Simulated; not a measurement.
LiLaO₂, ordered on the rocksalt lattice (P4/mmm) with 4 atoms a cell was relaxed with 5 functionals in a PAW code, cell and atoms free, the symmetry of the start kept (meshes: PBE 8×8×6, r2SCAN 6×6×6, PBEsol 6×6×6, LDA 6×6×6, HSE06 4×4×4). All values are calculated for a non-magnetic cell, which may be hypothetical.

The r2SCAN result:
```
Li O La
1.0
     3.55728    0.00000    0.00000
     0.00000    3.55728    0.00000
     0.00000    0.00000    4.59249
Li O La
1 2 1
Direct
  0.00000 0.00000 0.00000
  0.00000 0.00000 0.50000
  0.50000 0.50000 0.00000
  0.50000 0.50000 0.50000
```

The symmetry is P4/mmm (No. 123, tetragonal); conventional cell a = 3.557 Å, c = 4.592 Å, 14.53 Å³ an atom. Li is surrounded by 6 O at 2.30–2.52 Å; O is surrounded by 2 Li at 2.30 Å and 4 La at 2.52 Å; La is surrounded by 6 O at 2.30–2.52 Å; O is surrounded by 2 La at 2.30 Å and 4 Li at 2.52 Å.

Question: What lattice does HSE06 give?

Answer: a = 3.549 Å, c = 4.578 Å; the volume differs by -0.8 % from r2SCAN's. Around Li lie 6 O at 2.29–2.51 Å; around O lie 2 Li at 2.29 Å and 4 La at 2.51 Å; around La lie 6 O at 2.29–2.51 Å (further sites aren't listed).

Question: How does the cell change with PBEsol?

Answer: a = 3.529 Å, c = 4.566 Å; the volume differs by -2.1 % from r2SCAN's. Li has 6 O at 2.28–2.50 Å; O has 2 Li at 2.28 Å and 4 La at 2.50 Å; La has 6 O at 2.28–2.50 Å (further sites aren't listed).

Question: Held at the r2SCAN cell, what mean stress do LDA and PBE find, and does its sign point to their own minimum?

Answer: Yes. LDA -5.35 GPa, and its relaxed volume is -4.7 % from r2SCAN's; PBE +1.20 GPa, and its relaxed volume is +1.2 % from r2SCAN's. Compression counts positive, so a positive stress asks for a larger cell.

Wall time of the runs with 4 atoms in the input: LDA single point, 2.1 s; PBE band structure, 3.4 s; LDA relaxation, 8.3 s; PBEsol relaxation, 8.6 s; r2SCAN relaxation, 17 s; PBE relaxation, 21 s; HSE06 relaxation, 70 s. They ran on 2 threads (processor not recorded). Launch command: `dft run input.yaml --threads 2 --pin off --max-ram 2211MiB --backend cpu --events-out ev --progress --plain --runs-dir out`. Each time covers all that its run computed. The program was a development build.
